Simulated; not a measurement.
input.yaml

```yaml
crystal:
  lattice:
    - [0.0, 1.9202771092, 1.9202771092]
    - [1.9202771092, 0.0, 1.9202771092]
    - [1.9202771092, 1.9202771092, 0.0]
  atoms:
    - { symbol: Pd, position: [0.0, 0.0, 0.0], spin: 0.5 }
hamiltonian:
  xc: lda
  pseudopotentials:
    kind: paw
    paw:
      Pd: "pseudopotentials/Pd.paw"
basis:
  ecutwfc: 420
  fft_grid_basis: typed
kpoints:
  mp_grid: { grid: [14, 14, 14], shift: [0, 0, 0] }
magnetization:
  spin_polarized: true
scf:
  occupations: { method: cold, width: 0.03 }
  lower_state_search: "off"
output:
  stress: true
```

and its output:

```
Warning: the record states the generating functional pbe (its physics header spells it `PBE`), which answers neither for hamiltonian.xc's functional nor for the lda family's — results may be inconsistent (PPs are generated against a specific XC)
Engine: dft, aarch64-unknown-linux-gnu
Pseudopotentials: kind: paw
Pseudopotential: Pd, paw, valence charge 18, recommended cutoff 420 eV (normal) 
Functional definition: SPW92
  exchange = slater_x
  correlation = pw_c
Crystal: 1 atoms, lattice volume = 14.162 Å³
Basis set: ecut = 420 eV, 283 PW (Γ)
Bands: 14, of which v1, the nominal top of the filled ones, is band 9 counted from 1 (8 counted from 0)
Symmetry: 48 space group operations
Space group: Fm-3m (ITA 225), of the structure as read, at distance tolerance 2.4e-5 Å
Magnetic group: BNS 225.116 (UNI 1618), of the structure as read, at distance tolerance 2.4e-5 Å
k-points: 104 of 2744
Non-local potential: Pd, projectors of the file, l = 0: 2, l = 1: 2, l = 2: 2, l = 3: 1
PAW form: soft (Blöchl's): semilocal exchange-correlation on the pseudo side does not see the compensation charge
PAW frozen core: Pd, regenerated for the run's functional, and the local potential with it (the file was generated under x = pbe(κ = 0.804, μ = 0.2195149727645171), c = pbe(β = 0.06672455060314922))
PAW one-centre angular grid: Pd, 590 points (default); XC on 64 Gauss nodes
Initial density: superposition of atomic densities (chi_scale 0.1, normalization cell)
Starting moments: Σ|m| = 0.5 μB on 1 of 1 site
Initial wavefunctions: pseudopotential atomic-orbital guess
Functional: x = slater, c = lda
SCF iter   1: F=—  HF=-6845.797438 eV  |F-HF|=—  |Δ(HF+E_count)|=         —  Δρ=9.57e-2 (↑9.57e-2 ↓8.00e-2)  dr2=4.17e0  dr2_m=2.02e-2  M=0.337 μB ∫|m|=0.345 μB  β_m=0.30  ethr=3.10e-3  ⟨swp⟩=5.9  Hψ=15808  notcnv=0
SCF iter   2: F=—  HF=-6845.001339 eV  |F-HF|=—  |Δ(HF+E_count)|=   7.96e-1  S|Δr|=    0.00e0  Δρ=5.65e-2 (↑5.65e-2 ↓4.78e-2)  dr2=1.45e0  dr2_m=9.27e-3  M=0.336 μB ∫|m|=0.346 μB  β_m=0.30  ethr=3.10e-3  ⟨swp⟩=2.6  Hψ=6173  notcnv=0  defer=140
SCF iter   3: F=—  HF=-6844.577053 eV  |F-HF|=—  |Δ(HF+E_count)|=   4.24e-1  S|Δr|=    0.00e0  Δρ=1.76e-2 (↑1.26e-2 ↓1.76e-2)  dr2=4.19e-2  dr2_m=3.75e-3  M=0.346 μB ∫|m|=0.348 μB  β_m=0.30  ethr=3.10e-3  ⟨swp⟩=2.1  Hψ=4897  notcnv=0  defer=140
SCF iter   4: F=—  HF=-6844.573444 eV  |F-HF|=—  |Δ(HF+E_count)|=   3.61e-3  S|Δr|=    0.00e0  Δρ=6.45e-3 (↑6.45e-3 ↓2.85e-3)  dr2=3.78e-3  dr2_m=2.37e-3  M=0.340 μB ∫|m|=0.342 μB  β_m=0.30  ethr=2.33e-4  ⟨swp⟩=2.0  Hψ=7122  notcnv=0  defer=143
SCF iter   5: F=—  HF=-6844.573011 eV  |F-HF|=—  |Δ(HF+E_count)|=   4.33e-4  S|Δr|=    0.00e0  Δρ=3.48e-3 (↑3.19e-3 ↓3.48e-3)  dr2=7.69e-5  dr2_m=1.38e-3  M=0.337 μB ∫|m|=0.339 μB  β_m=0.30  ethr=2.10e-5  ⟨swp⟩=2.1  Hψ=4544  notcnv=0  defer=143
SCF iter   6: F=—  HF=-6844.573763 eV  |F-HF|=—  |Δ(HF+E_count)|=   7.52e-4  S|Δr|=    0.00e0  Δρ=2.63e-3 (↑2.63e-3 ↓2.40e-3)  dr2=1.42e-5  dr2_m=8.17e-4  M=0.334 μB ∫|m|=0.336 μB  β_m=0.30  ethr=4.27e-7  ⟨swp⟩=2.4  Hψ=4293  notcnv=0  defer=143
SCF iter   7: F=—  HF=-6844.573852 eV  |F-HF|=—  |Δ(HF+E_count)|=   8.90e-5  S|Δr|=    0.00e0  Δρ=1.96e-3 (↑1.90e-3 ↓1.96e-3)  dr2=8.78e-7  dr2_m=4.81e-4  M=0.332 μB ∫|m|=0.334 μB  β_m=0.30  ethr=7.90e-8  ⟨swp⟩=1.8  Hψ=3495  notcnv=0  defer=143
Mixer restart at iter 7: flushing history
spin-set hold released at iteration 7 (site moments contracting): the magnetisation degrees of freedom join the quasi-Newton model from the next iteration; the mixer history was flushed
SCF iter   8: F=—  HF=-6844.573904 eV  |F-HF|=—  |Δ(HF+E_count)|=   5.23e-5  S|Δr|=    0.00e0  Δρ=1.47e-3 (↑1.44e-3 ↓1.47e-3)  dr2=3.53e-7  dr2_m=2.76e-4  M=0.331 μB ∫|m|=0.333 μB  β_m=0.65  ethr=5.56e-10  ⟨swp⟩=4.0  Hψ=8520  notcnv=0
SCF iter   9: F=—  HF=-6844.573971 eV  |F-HF|=—  |Δ(HF+E_count)|=   6.67e-5  S|Δr|=    0.00e0  Δρ=7.29e-5 (↑7.29e-5 ↓4.50e-5)  dr2=4.59e-7  dr2_m=3.37e-7  M=0.328 μB ∫|m|=0.330 μB  β_m=0.65  ethr=1.96e-9  ⟨swp⟩=2.0  Hψ=4677  notcnv=0  defer=143
SCF iter  10: F=—  HF=-6844.573971 eV  |F-HF|=—  |Δ(HF+E_count)|=   1.99e-7  S|Δr|=    0.00e0  Δρ=3.85e-5 (↑3.85e-5 ↓2.46e-5)  dr2=4.23e-7  dr2_m=2.31e-8  M=0.328 μB ∫|m|=0.330 μB  β_m=0.53  ethr=1.96e-9  ⟨swp⟩=2.0  Hψ=4448  notcnv=0  defer=143
iter 11 did not close the SCF: its close was put off for a magnetic moment that had not settled (scf_convergence_deferred on its scf_iter line)
SCF iter  11: F=-6844.573971 eV  HF=-6844.573971 eV  |F-HF|=1.61e-8  |Δ(HF+E_count)|=   1.05e-7  S|Δr|=    0.00e0  Δρ=1.17e-5 (↑1.16e-5 ↓1.17e-5)  dr2=8.24e-10  dr2_m=1.68e-8  M=0.328 μB ∫|m|=0.330 μB  β_m=0.77  ethr=5.56e-10  ⟨swp⟩=2.3  Hψ=9254  notcnv=0
SCF iter  12: F=-6844.573971 eV  HF=-6844.573971 eV  |F-HF|=2.64e-10  |Δ(HF+E_count)|=   2.03e-8  S|Δr|=    0.00e0  Δρ=1.35e-6 (↑1.35e-6 ↓1.21e-6)  dr2=2.65e-11  dr2_m=1.96e-10  M=0.328 μB ∫|m|=0.330 μB  ethr=4.58e-12  ⟨swp⟩=1.0  Hψ=8409  notcnv=0
SCF 1 converged in 12 iterations: F = -6844.573971 eV  dr2 = 2.65e-11
this state was not tested for a lower state beside it, because cold or Methfessel-Paxton smearing, or corrected tetrahedra, fill the levels in a way that the test cannot read (fill_not_monotonic; see scf.lower_state_search)
SCF converged after 12 iterations
Magnetization: 0.3280 μB (9.1640 up, 8.8360 down)
Absolute magnetization: 0.3297 μB (∫|ρ↑−ρ↓|, with the PAW one-centre terms)
Spin contamination: 0.0003 ħ² per cell (⟨S²⟩ above its minimum at these occupations)
Per-site moments (μB) at R_I (Å): [(0.3241920845993684, 1.120218796679912)]
Free energy (F): -6844.573971 eV
Harris-Foulkes:  -6844.573971 eV  (|F-HF|=2.64e-10)
Internal energy: -6844.574215 eV  (E = F + TS)
E sigma→0 (E₀):  -6844.574052 eV
Entropy (-TS):   0.000244 eV (0.244 meV/atom)
Fermi energy:    20.579323 eV
--- Per-component energies (eV) ---
  E_band       = -125.064786
  E_kinetic    = 514.318876
  E_local      = -1694.810377  (includes V_loc(G=0)·N_el)
  E_nonlocal   = 222.752101
  E_hartree    = 688.207528
  E_xc         = -168.191334
  E_vxc        = -212.000631  (∫ρ·V_xc dr)
  E_paw        = -3622.698724  (= ΣΔE_a)
  E_vpaw       = -331.740224  (= ΣTr[D̂ρ^β])
  E_aug_tail   = 0.000191  (compensation charges beyond the density's cutoff)
  E_ewald      = -2784.833209
  E_core_change = 0.680734  (= ΣΔE_core)
  E_smearing   = 0.000244  (= −TS)
  E_closure    = -0.000000  (closes the sum)
  Σ components = -6844.573971   (vs F -6844.573971, Δ=0.00e0)
--- Stress (GPa, compression-positive) ---
        0.100788       0.000000       0.000000
        0.000000       0.100788      -0.000000
       -0.000000       0.000000       0.100788
  P = ⅓ Tr σ = 0.1008 GPa (1.008 kbar)
```

Command:

```sh
dft run input.yaml --threads 2 --pin off --max-ram 5120MiB --backend cpu --events-out ev --progress --plain --runs-dir out
```

On 2 threads of Arm Neoverse V1 (shared host) this took about 2 s of wall time and 3.6 s of CPU time, with 0.25 GiB at the peak.
